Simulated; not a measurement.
# LaAs (rocksalt): a single-point run

Wanted: a converged single-point run for LaAs (rocksalt), and a check of what comes out. The structure is shown as the input types it.

Method: DFT PBE, spin-orbit coupling, plane waves, PAW.

2 further runs of the same task are left out: 1 that didn't finish, 1 set aside as unsound or not needed.

## Step 1: The structure to begin with

It takes space group Fm-3m (No. 225, cubic). The conventional cell has a = 6.193 Å, b = 6.193 Å, c = 6.193 Å, α = 90.00°, β = 90.00°, γ = 90.00°. La (site symmetry m-3m) is surrounded by 6 As at 3.10 Å. As (site symmetry m-3m) has 6 La at 3.10 Å as nearest neighbours.

As a file:

```
CELL_PARAMETERS angstrom
0.00000 3.09660 3.09660
3.09660 0.00000 3.09660
3.09660 3.09660 0.00000
ATOMIC_POSITIONS crystal
La 0.50000 0.50000 0.50000
As 0.00000 0.00000 0.00000
```

## Step 2: Input and run

File input.yaml:

```yaml
crystal:
  lattice:
    - [0.0, 3.0965971025, 3.0965971025]
    - [3.0965971025, 0.0, 3.0965971025]
    - [3.0965971025, 3.0965971025, 0.0]
  atoms:
    - { symbol: La, position: [0.5, 0.5, 0.5] }
    - { symbol: As, position: [0.0, 0.0, 0.0] }
basis:
  ecutwfc: 420
  ecutrho_ratio: 4
kpoints:
  mp_grid: { grid: [10, 10, 10] }
hamiltonian:
  xc: pbe
scf:
  occupations: { method: fixed }
  max_iter: 100
output:
  forces: true
  stress: true
magnetization:
  noncollinear: true
  spin_orbit: true
```

Started as:

```console
$ dft run input.yaml --threads 4 --pin off --max-ram 8192MiB --backend cpu --events-out ev --progress --plain --runs-dir out
```

**Question.** How will this run end, and is anything wrong with its input?

The program finished normally, with warnings (band overlap at count, metallic iterate). That alone doesn't make the input a sound one.

In the input, scf.occupations.method is fixed; scf.occupations.width is missing. What could go wrong: fixed occupations where they can't hold. The run converged, but that does not make its result sound.

The test: set scf.occupations.method to gaussian and scf.occupations.width to 0.05.

Run time: one of the runs behind this, the PBE single point with spin-orbit coupling (2 atoms in its input), needed 10 s of wall time on 4 threads of AMD EPYC (Zen 3), with a peak memory of 0.71 GiB. The host was shared with other jobs. The program was a development build.
